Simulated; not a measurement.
## Zn3O, before and after

The guess for Zn3O was proposed by analogy with related compounds (P3m1, No. 156). Its size is a guess.

start.cif

```cif
data_structure
_symmetry_space_group_name_H-M 'P 1'
_symmetry_Int_Tables_number 1
_cell_length_a 3.1000
_cell_length_b 3.1000
_cell_length_c 6.2000
_cell_angle_alpha 90.000
_cell_angle_beta 90.000
_cell_angle_gamma 120.000
_cell_volume 51.60
loop_
_atom_site_label
_atom_site_type_symbol
_atom_site_fract_x
_atom_site_fract_y
_atom_site_fract_z
_atom_site_occupancy
Zn1 Zn 0.00000 0.00000 0.00000 1
Zn2 Zn 0.33333 0.66667 0.67000 1
Zn3 Zn 0.66667 0.33333 0.35000 1
O1 O 0.33333 0.66667 0.99000 1
```

Theory: DFT PBE, scalar-relativistic, plane waves, PAW. Cutoff 420 eV, Gaussian smearing, Γ-centred meshes. Cell and atoms relax first on a coarse mesh, the cell is then made exact in the group found at 0.06 to 0.08 Å, and last on a converged mesh; the steps can't lower the symmetry of their start. No spin polarisation.

end.cif

```cif
data_structure
_symmetry_space_group_name_H-M 'P 1'
_symmetry_Int_Tables_number 1
_cell_length_a 3.0982
_cell_length_b 3.0982
_cell_length_c 6.8860
_cell_angle_alpha 90.000
_cell_angle_beta 90.000
_cell_angle_gamma 120.000
_cell_volume 57.24
loop_
_atom_site_label
_atom_site_type_symbol
_atom_site_fract_x
_atom_site_fract_y
_atom_site_fract_z
_atom_site_occupancy
Zn1 Zn 0.00000 0.00000 0.06320 1
Zn2 Zn 0.33333 0.66667 0.64955 1
Zn3 Zn 0.66667 0.33333 0.36869 1
O1 O 0.33333 0.66667 0.92857 1
```

The symmetry stays P3m1 (No. 156). The volume per atom grows by 10.9 %, from 12.9 to 14.3 Å³. The shortest distance goes from 1.79 Å (Zn–O) to 1.92 Å (Zn–O). The ratio c/a of the conventional cell changes by a factor of 1.11.

```
Volume per atom                            : 14.31 Å³
Density                                    : 6.15 g/cm³
Formation energy                           : −0.55 eV/atom
Gap on the 12×12×6 mesh of the 4-atom cell : 0 eV (a metal)
```

Energies over the elements count from the elements' standard structures at the same level (O₂ as a molecule), with no fitted energy shifts. Whether it is stable depends on the other phases of the system, which aren't compared here.

The last run used Gaussian smearing of 0.10 eV. Symmetry constrained the relaxation, so the result can be a saddle point.

Wall time of the runs with 4 atoms in the input, where recorded: PBE single point (2 runs), 25 to 27 s each; PBE cell relaxation (2 runs), 71 s to 3.5 min each. They ran on one thread of Intel Xeon at 2.5 GHz (Skylake/Cascade Lake). Launch command: `dft run input.yaml --threads 1 --pin off --max-ram 2560MiB --backend cpu --events-out ev --progress --plain --runs-dir out`. The times give a sense of scale, and aren't a controlled comparison. The hosts were shared, so the times are rough. The program was a development build.
